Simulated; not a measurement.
# Ga₄Sb₃N (ordering on zincblende): the band gap by level of theory

All numbers come from a PAW code. Values at 0 K without nuclear motion; no magnetic order is allowed, and the phase may be a hypothetical one.

Structure: Ga₄Sb₃N, ordered on the zincblende lattice (P-4m2) with 8 atoms a cell, at its r2SCAN minimum. Space group P-4m2 (No. 115), tetragonal; a = 4.058 Å, c = 11.447 Å in the conventional setting, 23.56 Å³ an atom. N has 4 Ga at 2.20 Å; Ga has 2 N at 2.20 Å and 2 Sb at 2.62 Å; Sb has 4 Ga at 2.58–2.62 Å; Ga has 4 Sb at 2.58–2.60 Å; Sb has 4 Ga at 2.60 Å.

```cif
data_structure
_symmetry_space_group_name_H-M 'P-4m2'
_symmetry_Int_Tables_number 115
_cell_length_a 4.0577
_cell_length_b 4.0577
_cell_length_c 11.4472
_cell_angle_alpha 90.000
_cell_angle_beta 90.000
_cell_angle_gamma 90.000
_cell_volume 188.47
loop_
_atom_site_label
_atom_site_type_symbol
_atom_site_symmetry_multiplicity
_atom_site_Wyckoff_symbol
_atom_site_fract_x
_atom_site_fract_y
_atom_site_fract_z
_atom_site_occupancy
N1 N 1 a 0.00000 0.00000 0.00000 1
Ga1 Ga 2 g 0.00000 0.50000 0.92623 1
Sb1 Sb 2 f 0.50000 0.50000 0.78194 1
Ga2 Ga 2 g 0.50000 0.00000 0.64239 1
Sb2 Sb 1 d 0.00000 0.00000 0.50000 1
```

Relaxed lattice by functional, symmetry kept:

| functional | k mesh | a (Å) | c (Å) | volume (Å³/atom) |
| --- | --- | --- | --- | --- |
| PBE | 6×6×2 | 4.108 | 11.605 | 24.48 |
| r2SCAN | 6×6×2 | 4.058 | 11.447 | 23.56 |

Band edges at fixed r2SCAN geometry:
```json
{"level": "PBE", "k mesh": "6×6×2", "gap (eV)": "none (overlap 0.62)", "kind": "–", "edges": "–", "least direct gap (eV)": "–", "rough cost": "90 core-seconds"}
{"level": "PBE+SOC", "k mesh": "6×6×2", "gap (eV)": "none (overlap 0.55)", "kind": "–", "edges": "–", "least direct gap (eV)": "–", "rough cost": "5 core-minutes"}
{"level": "r2SCAN", "k mesh": "6×6×2", "gap (eV)": "none (overlap 0.64)", "kind": "–", "edges": "–", "least direct gap (eV)": "–", "rough cost": "60 core-seconds"}
```
All runs use a smearing of 0.02 eV.
Wave cutoffs: 420 eV, 500 eV (r2SCAN).
Costs come from shared machines and give only the order; PBE's includes the band path. The runs had 4 threads of Arm Neoverse V2, with other jobs on the host.

With r2SCAN the bands overlap by 0.64 eV (counted from 1, band 51 peaks at Γ and band 52 bottoms out at X): no gap. PBE+SOC gives no gap: the lowest nominally empty band dips 0.55 eV below the top of the last filled one (its bottom at X, the top at Z), so the cell is a metal or semimetal at this level.

No level opens a gap, but no hybrid is among them, and semilocal functionals can close a real gap.

Only the levels marked +SOC include spin-orbit coupling.
